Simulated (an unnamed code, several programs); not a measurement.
InBAs2 as one 4-atom ordering (P-4m2) on the zincblende lattice, relaxed with PBE in the unnamed code (plane waves, PAW): it is tetragonal, P-4m2 (No. 115); conventional cell a = 3.785 Å, c = 5.824 Å, 20.85 Å³ an atom. Around B lie 4 As at 2.20 Å; around As lie 2 B at 2.20 Å and 2 In at 2.61 Å; around In lie 4 As at 2.61 Å. The cell was then scaled with its shape and fractional coordinates held, which makes it stiffer than a relaxed compression. Computed, not measured; no magnetism was allowed, and whether the structure is a known phase isn't checked.

```csv
V (Å³/atom),E (meV/atom)
19.603,19.50
20.229,4.62
20.854,0.00
22.106,15.69
```

(1) Pass a cubic E = c₀ + c₁u + c₂u² + c₃u³, with u = V − 20.698 Å³, through these points.

(2) Where is the minimum, and what bulk modulus follows?

(3) Predict the energy and the pressure at the withheld volume, 21.480 Å³.

Answers

(1) c₀ = 0.27, c₁ = -3.561, c₂ = 11.698, c₃ = -0.9897 (meV and Å³).

(2) dE/du = 0 at u = +0.155, so V₀ = 20.85 Å³. B = V₀ d²E/dV² = 20.85 × (2c₂ + 6c₃u) = 20.85 × 22.475 = 469 meV/Å³, and 1 meV/Å³ is 0.16022 GPa: 75 GPa. A third-order Birch-Murnaghan fit to all five points gives 20.85 Å³ and 74 GPa.

(3) With u = +0.782: E ≈ 4.17 meV and P = −dE/dV ≈ -2.07 GPa. The run gives 4.14 meV and, from its stress, -2.06 GPa.

Cost: 5 of the runs behind this (PBE single point; inputs of 4 atoms) took 0.99 to 1.1 s of wall time each (median 1.1 s), on 2 threads of AMD EPYC 9R45 (Zen 5). Launch command: `dft run input.yaml --threads 2 --pin off --max-ram 2764MiB --backend cpu --events-out ev --progress --plain --runs-dir out`. The hosts were shared with other jobs. The unnamed code was a development build.
